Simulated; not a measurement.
## HfPt: settings compared

The command:

```bash
dft run input.yaml --threads 1 --pin off --max-ram 2560MiB --backend cpu --events-out ev --progress --plain --runs-dir out
```

The input file (plane waves):

```yaml
crystal:
  lattice:
    - [3.255855, 0.0, 0.0]
    - [0.0, 3.255855, 0.0]
    - [0.0, 0.0, 3.255855]
  atoms:
    - { symbol: Pt, position: [0.5, 0.5, 0.5] }
    - { symbol: Hf, position: [0.0, 0.0, 0.0] }
  symmetry: { tolerance: 0.0003 }
kpoints:
  mp_grid: { grid: [6, 6, 6], shift: [0, 0, 0] }
magnetization:
  spin_polarized: false
scf:
  occupations: { method: cold, width: 0.184 }
hamiltonian:
  pseudopotentials: { kind: paw }
  xc: r2scan
basis:
  ecutwfc: 500
output:
  forces: true
  stress: true
  eigenvalues: true
relax:
  max_steps: 40
  cell: {}
```

Origin of the cell: a known structure type with other elements, at an estimated volume, so it need not be a known compound.

Output of this run (shortened):

```
Pseudopotentials: kind: paw
Pseudopotential: Pt, paw, valence charge 18, recommended cutoff 500 eV (meta_gga), Pt.paw
Pseudopotential: Hf, paw, valence charge 26, recommended cutoff 500 eV (meta_gga), Hf.paw
Functional definition: r2SCAN
  exchange = r2scan_x(k0 = k0, k1 = k1, a1 = a1)
  correlation = r2scan_c
Crystal: 2 atoms, lattice volume = 34.514 Å³
Basis set: ecut = 500 eV, 895 PW (Γ), exchange–correlation on 96×96×96 points (64 copies of the dense FFT grid, shifted against one another)
Bands: 27, of which v1, the nominal top of the filled ones, is band 22 counted from 1 (21 counted from 0)
Symmetry: 48 space group operations
Space group: Pm-3m (ITA 221), of the structure as read, at distance tolerance 9.8e-4 Å
[… 7 lines left out …]
Initial density: superposition of atomic densities (neutral atoms: chi_scale 0, normalization atom), corrected by the library's trained network
Functional: x = r2scan, c = r2scan; τ floored in thin density (d = 2e-4 eV/Å³)
SCF iter   1: F=—  HF=-28271.749942 eV  Δρ=1.25e-2  dr2=7.66e-2  dr2_τ=5.09e-2
SCF iter   2: F=—  HF=-28271.753777 eV  S|Δr|=    0.00e0  Δρ=4.90e-3  dr2=1.42e-2  dr2_τ=2.29e-3
SCF iter   3: F=—  HF=-28271.753763 eV  S|Δr|=    0.00e0  Δρ=2.81e-3  dr2=2.30e-3  dr2_τ=5.69e-4
SCF iter   4: F=—  HF=-28271.754070 eV  S|Δr|=    0.00e0  Δρ=1.51e-3  dr2=7.47e-4  dr2_τ=4.93e-5
SCF iter   5: F=—  HF=-28271.754135 eV  S|Δr|=    0.00e0  Δρ=3.04e-4  dr2=3.37e-5  dr2_τ=3.92e-6
SCF iter   6: F=—  HF=-28271.754140 eV  S|Δr|=    0.00e0  Δρ=5.83e-5  dr2=1.11e-6  dr2_τ=2.16e-7
SCF iter   7: F=-28271.754141 eV  HF=-28271.754141 eV  S|Δr|=    0.00e0  Δρ=1.70e-5  dr2=8.84e-8  dr2_τ=7.35e-9
relax step   1: F+E_penalty+E_count = -28271.754141 eV  Δ(F+E_penalty+E_count) = +0.000e0 eV  max|allowed force component| = 0.0 eV/Å  Δτ_max = 0.0000 Å  P = +11.475 GPa  Ω = 34.514 Å³  (7 SC […]
relax step   2: F+E_penalty+E_count = -28271.658254 eV  Δ(F+E_penalty+E_count) = +9.589e-2 eV  max|allowed force component| = 0.0 eV/Å  Δτ_max = 0.0000 Å  P = -13.846 GPa  Ω = 39.812 Å³  ener […]
relax step   3: F+E_penalty+E_count = -28271.816975 eV  Δ(F+E_penalty+E_count) = -6.283e-2 eV  max|allowed force component| = 0.0 eV/Å  Δτ_max = 0.0000 Å  P = -1.601 GPa  Ω = 36.729 Å³  energ […]
relax step   4: F+E_penalty+E_count = -28271.818645 eV  Δ(F+E_penalty+E_count) = -1.670e-3 eV  max|allowed force component| = 0.0 eV/Å  Δτ_max = 0.0000 Å  P = -0.028 GPa  Ω = 36.421 Å³  energ […]
relax step   5: F+E_penalty+E_count = -28271.819347 eV  Δ(F+E_penalty+E_count) = -7.019e-4 eV  max|allowed force component| = 0.0 eV/Å  Δτ_max = 0.0000 Å  P = -0.012 GPa  Ω = 36.421 Å³  stress off target by 1.22e-2 GPa […]
SCF 5 converged in 7 iterations: F = -28271.819347 eV  dr2 = 1.69e-11
basis re-selected at this cell: Δ(F+E_penalty+E_count) = -7.019e-4 eV, ΔP = +0.015 GPa vs the last step (what re-selecting the basis moved, of the pressure what is left beyond the Pulay corre […]
SCF converged after 7 iterations
Stability not checked: this state was not tested for a lower state beside it, because cold or Methfessel-Paxton smearing, or corrected tetrahedra, fill the levels in a way that the test cannot read (fill_not_monotonic; […]
Free energy (F): -28271.819347 eV
Harris-Foulkes:  -28271.819347 eV  (|F-HF|=7.28e-12)
Internal energy: -28271.818209 eV  (E = F + TS)
E sigma→0 (E₀):  -28271.818968 eV
Entropy (-TS):   -0.001138 eV (-0.569 meV/atom)
Fermi energy:    22.372528 eV
--- Per-component energies (eV) ---
  E_band       = -107.726923
  E_kinetic    = 1061.606152
  E_local      = -6403.934444  (includes V_loc(G=0)·N_el)
  E_nonlocal   = -1048.157096
  E_hartree    = 2878.094382
  E_xc         = -534.719047
  E_vxc        = -633.329766  (∫ρ·V_xc dr)
  E_paw        = -16431.667467  (= ΣΔE_a)
  E_vpaw       = 1123.287745  (= ΣTr[D̂ρ^β])
  E_aug_tail   = 0.000132  (compensation charges beyond the density's cutoff)
  E_vtau       = 36.611494  (kinetic-family band-sum trace: ∫τ·v_τ [+ j·A + Jᵃ·Aᵃ] dr)
  E_ewald      = -7793.130849
  E_core_change = 0.090027  (= ΣΔE_core)
  E_smearing   = -0.001138  (= −TS)
  Σ components = -28271.819347   (vs F -28271.819347, Δ=0.00e0)
--- Forces (eV/Å), atoms counted from 1 ---
  atom   1  Pt    -0.000000    -0.000000     0.000000
  atom   2  Hf     0.000000     0.000000     0.000000
  max |Σ_I F_I| component: 0.0 eV/Å
--- Stress (GPa, compression-positive) ---
       -0.012228       0.000000      -0.000000
        0.000000      -0.012228      -0.000000
       -0.000000      -0.000000      -0.012228
  P = ⅓ Tr σ = -0.0122 GPa (-0.122 kbar)
--- Relaxed structure (4 steps of the walk, 3 accepted, 1 SCFs on fresh bases) ---
  F+E_penalty+E_count = -28271.819347 eV   max|allowed force component| = 0.0 eV/Å   (the final SCF, on the basis selected at the relaxed cell)
  cell:  # Å, volume = 36.4212 Å³
    - [3.314754, 0.0, 0.0]
    - [0.0, 3.314754, 0.0]
    - [0.0, 0.0, 3.314754]
  atoms:
    - { symbol: Pt, position: [0.500000, 0.500000, 0.500000] }
    - { symbol: Hf, position: [0.0, 0.0, 0.0] }
```

The same input was run again with these changes:

1. `scf.mixing.algorithm` default → broyden; `scf.mixing.beta` default → 0.2; `basis.ecutwfc` 500 → "800 eV"; `scf.initial_density.chi_scale` default → 0.1
2. `relax.f_tol` default → 0.005; `relax.max_displacement` default → 0.3; `hamiltonian.hubbard` default → { sites: [{ species: Hf, l: d, u_eff: 2.0 }], double_counting: amf }
3. `scf.algorithm` default → direct_min
4. `scf.n_extra_bands` default → 8; `scf.algorithm` default → density_mixing

| run | end | SCF iterations | volume (Å³/atom) | max force component (eV/Å) | moment (μB) | ΔE(σ→0) (meV/atom) |
| --- | --- | --- | --- | --- | --- | --- |
| base | converged | 41 | 18.21 | 0.000 | – | 0 |
| 1 | converged | 72 | 18.21 | 0.000 | – | -2.02 |
| 2 | converged | 49 | 18.22 | 0.000 | – | – |
| 3 | converged | 45 | 18.21 | 0.000 | – | 0.00 |
| 4 | converged | 41 | 18.21 | 0.000 | – | 0.00 |

Energies are compared only where functional, datasets, charge and starting cell are the same.

Caveats of the base run: no moments, though an odd count or open d shells may carry them; no spin-orbit coupling, though heavy elements are present; the k mesh is coarse if the cell is a metal; the relaxation held the start's symmetry, so the end may be a saddle point; wide smearing.

The base run took 13 s on 1 thread of Arm Neoverse V2, with other jobs on the host, peak memory 0.39 GiB, from the program's own first density.
